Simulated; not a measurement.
Energy ranking of Ta₃GeMo structures

Level of theory: DFT PBE, scalar-relativistic, plane waves, PAW. Settings: cutoff 420 eV, Γ-centred meshes spaced at most about 0.3 Å⁻¹, and about 0.25 Å⁻¹ or finer for metals (2π included), Gaussian smearing. No spin polarisation.

The zero of energy is the elements' standard structures at the same level; no fitted shifts are applied.

These are static total energies at zero pressure. Larger cells and other orderings weren't all tried, so the list isn't exhaustive. These runs have no spin–orbit coupling, which can matter for Ta.

Invented guesses were relaxed alike, and ends that match in structure were merged. ΔE counts from the first row. Coordination counts Mo or Ta atoms around Ge (for each partner element, those within 1.25 times its shortest distance or 1.15 times the sum of covalent radii, where it is the nearest in units of that sum or under 1.3). The ends were matched against large subsets of the Crystallography Open Database and the Materials Project, so a missing match doesn't prove that a structure is unreported.

| # | reached from | type and space group | atoms | Å³/atom | coordination | ΔE (meV/atom) | gap on mesh (eV) | in databases |
| --- | --- | --- | --- | --- | --- | --- | --- | --- |
| 1 | a cell proposed by chemical analogy | P4/mmm (No. 123) | 10 | 17.0 | Ge 10 | 0 | 0.00 | no match |
| 2 | a cell proposed by chemical analogy | R3m (No. 160) | 5 | 17.2 | Ge 14 | 157 | 0.00 | no match |
| 3 | a cell proposed by chemical analogy | Cmmm (No. 65) | 10 | 17.6 | Ge 8 | 231 | 0.00 | no match |

The lowest: Space group P4/mmm (No. 123), tetragonal, a = 3.372 Å, c = 14.995 Å. Ta on a site of symmetry 4/mmm is surrounded by 8 Mo at 2.87 Å, 2 Ta at 3.03 Å and 4 Ta at 3.37 Å; Ta on a site of symmetry 4mm is surrounded by 4 Mo at 2.79 Å, 4 Ge at 2.81 Å, 2 Ta at 2.89–3.03 Å and 4 Ta at 3.37 Å; around Ta on a second site of symmetry 4/mmm lie 8 Ta at 2.86 Å, 2 Ge at 2.98 Å and 4 Ta at 3.37 Å; around Ge lie 8 Ta at 2.77–2.81 Å, 1 Mo at 2.92 Å, 1 Ta at 2.98 Å and 4 Ge at 3.37 Å; Mo has 8 Ta at 2.79–2.87 Å, 1 Ge at 2.92 Å, 1 Mo at 3.18 Å and 4 Mo at 3.37 Å; 1 more site not described. Its energy over the elements is −0.18 eV/atom. It lies below the elements, which doesn't yet make it stable against other compounds or structures. An observed structure of this formula, if there is one, may be missing.

Space group P4/mmm (No. 123). a = 3.372 Å, b = 3.372 Å, c = 14.995 Å, α = 90.00°, β = 90.00°, γ = 90.00°
```tsv
atom	site	symmetry	x	y	z
Ta	1d	4/mmm	0.5000	0.5000	0.5000
Ta	2h	4mm	0.5000	0.5000	0.7021
Ta	1a	4/mmm	0.0000	0.0000	0.0000
Ta	2h	4mm	0.5000	0.5000	0.8945
Ge	2g	4mm	0.0000	0.0000	0.1990
Mo	2g	4mm	0.0000	0.0000	0.3940
```

The second: Space group R3m (No. 160), trigonal, a = 4.616 Å, c = 13.943 Å. Around Ta on its first site lie 4 Ta at 2.83–2.84 Å, 3 Mo at 2.84 Å, 1 Ge at 2.85 Å, 3 Ge at 3.21 Å and 3 Ta at 3.23 Å; around Ta on its second site lie 1 Mo at 2.70 Å, 4 Ta at 2.79–2.84 Å, 3 Ge at 2.79 Å, 3 Ta at 3.25 Å and 3 Mo at 3.30 Å; Ge is surrounded by 1 Mo at 2.77 Å, 7 Ta at 2.79–2.86 Å, 3 Ta at 3.21 Å and 3 Mo at 3.26 Å; around Mo lie 7 Ta at 2.70–2.84 Å, 1 Ge at 2.77 Å, 3 Ge at 3.26 Å and 3 Ta at 3.30 Å; 1 more site not described. Counting Mo or Ta atoms around Ge, the first has Ge 10 and the second has Ge 14. Cells relaxed within their symmetry can be saddle points. Some candidate types were left out of the draw beforehand, so a known form may be missing.
